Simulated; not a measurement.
# Be3Se2S: from a guess to a relaxed structure

All numbers below come from an electronic-structure code, DFT PBE, scalar-relativistic, plane waves, PAW. Cutoff 420 eV, Gaussian smearing, Γ-centred meshes. Cell and atoms relax first on a coarse mesh, the cell is then made exact in the group found at 0.06 to 0.08 Å, and last on a converged mesh; the steps can't lower the symmetry of their start. No spin polarisation.

This trial cell of Be3Se2S was written down by chemical analogy (Cmc2_1, No. 36). Its size is a guess.

```xyz
12
Lattice="5.4000 -3.1000 0.0000 5.4000 3.1000 0.0000 0.0000 0.0000 5.8000" Properties=species:S:1:pos:R:3 pbc="T T T"
Be    3.8383    1.1923    2.3850
Be    6.9617    1.1923    2.3850
Be    5.4000   -2.3932    2.0097
Be    3.8383   -1.1923    5.2850
Be    6.9617   -1.1923    5.2850
Be    5.4000    2.3932    4.9097
Se    3.5143    0.9616    0.0000
Se    7.2857   -0.9616    2.9000
Se    7.2857    0.9616    0.0000
Se    3.5143   -0.9616    2.9000
S     5.4000    2.0441    2.8629
S     5.4000   -2.0441    5.7629
```

Energies over the elements count from the elements' standard structures at the same level, with no fitted energy shifts.

Question: Where does the relaxation end?

Answer: The symmetry stays Cmc2_1 (No. 36). The volume per atom grows by 1.1 %, from 16.2 to 16.4 Å³. The shortest distance goes from 1.84 Å (Be–S) to 2.11 Å (Be–S). The end is written in a standard setting, so origin, axes and order of atoms can differ from the start's. Conventional cell: a = 10.739 Å, b = 6.198 Å, c = 5.899 Å. Around Be on a site of symmetry 1 lie 1 S at 2.11 Å and 3 Se at 2.24 Å; around Be on a site of symmetry m lie 2 S at 2.12–2.14 Å and 2 Se at 2.24 Å; around Se lie 4 Be at 2.24 Å; S has 4 Be at 2.11–2.14 Å.

Space group Cmc2_1 (No. 36). a = 10.739 Å, b = 6.198 Å, c = 5.899 Å, α = 90.00°, β = 90.00°, γ = 90.00°
| atom | site | symmetry | x | y | z |
| --- | --- | --- | --- | --- | --- |
| Be | 8b | 1 | 0.8402 | 0.3260 | 0.6131 |
| Be | 4a | m.. | 0.0000 | 0.8462 | 0.6311 |
| Se | 8b | 1 | 0.8351 | 0.3318 | 0.9929 |
| S | 4a | m.. | 0.0000 | 0.1624 | 0.4942 |

Question: How does it come out in energy, and is it a metal?

Answer: The formation energy is −0.875 eV/atom. The gap on the 6×6×4 mesh of the 12-atom cell is 3.41 eV.

It lies below the elements, which doesn't yet make it stable against other compounds or structures.

The last run used Gaussian smearing of 0.02 eV. Kohn–Sham gaps at this level usually fall short of measured ones. The reference forms of S and Se are held partly by dispersion forces, which this level lacks. A later test with randomly moved atoms came back to the same energy, though modes that don't fit the test's cell weren't probed.

Cost: of two of the runs behind this (PBE cell relaxation; inputs of 12 atoms), the shorter took 13 s of wall time and the longer 83 s, on one thread of Intel Xeon 6975P-C (Granite Rapids). Launch command: `dft run input.yaml --threads 1 --pin off --max-ram 2560MiB --backend cpu --events-out ev --progress --plain --runs-dir out`. The hosts were shared with other jobs. The program was a development build.
